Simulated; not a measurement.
Trial structure of TiB, not yet relaxed:

```cif
data_structure
_symmetry_space_group_name_H-M 'Cmcm'
_symmetry_Int_Tables_number 63
_cell_length_a 3.0969
_cell_length_b 8.8156
_cell_length_c 3.1981
_cell_angle_alpha 90.000
_cell_angle_beta 90.000
_cell_angle_gamma 90.000
_cell_volume 87.31
loop_
_atom_site_label
_atom_site_type_symbol
_atom_site_symmetry_multiplicity
_atom_site_Wyckoff_symbol
_atom_site_fract_x
_atom_site_fract_y
_atom_site_fract_z
_atom_site_occupancy
Ti1 Ti 4 c 0.50000 0.63871 0.75000 1
B1 B 4 c 0.50000 0.86824 0.75000 1
```

Theory: DFT PBE, scalar-relativistic, plane waves, PAW. Cutoff 420 eV; k points 6×6×6 on the computed 4-atom cell (Γ-centred); Gaussian smearing, width 0.10 eV; no spin polarisation.

The zero of energy is the elements' standard structures at the same level; no fitted shifts are applied.

Question: Estimate its pressure, forces and energy as it stands.

Answer: The pressure is 16.3 GPa (the mean over three directions, positive in compression), the largest force is 3.73 eV/Å, and the energy is −0.10 eV/atom against the elements. The shortest distance is 2.02 Å.

Question: How much does it gain on relaxing, and where does it end?

Answer: Relaxing gains about 0.73 eV/atom (the start's value is from the coarse mesh, so the gain is rough) in 14 ionic steps and ends at −0.84 eV/atom on the finer mesh. The symmetry stays Cmcm (No. 63). The end has the CrB type. The volume per atom shrinks by 2.5 %, from 10.9 to 10.6 Å³. The shortest distance goes from 2.02 Å (Ti–B) to 1.82 Å (B–B). Conventional cell: a = 3.284 Å, b = 8.488 Å, c = 3.054 Å. Around Ti lie 6 B at 2.36–2.37 Å, 1 B at 2.53 Å and 6 Ti at 2.88 Å; B has 2 B at 1.82 Å, 6 Ti at 2.36–2.37 Å and 1 Ti at 2.53 Å.

The last run used a 16×16×16 mesh for its 4-atom cell and Gaussian smearing of 0.10 eV. The relaxation can't lower the symmetry of the start. A structure relaxed within its symmetry needn't be a true minimum.

Wall times with 4 atoms in the input, where recorded: PBE single point (2 runs), 12 to 34 s each; PBE cell relaxation (2 runs), 1.9 to 7.6 min each. They ran on one thread of Intel Xeon at 2.5 GHz (Skylake/Cascade Lake). Launch command: `dft run input.yaml --threads 1 --pin off --max-ram 2560MiB --backend cpu --events-out ev --progress --plain --runs-dir out`. Each time covers all that its run computed. The hosts were shared, so the times are rough. The program was a development build.
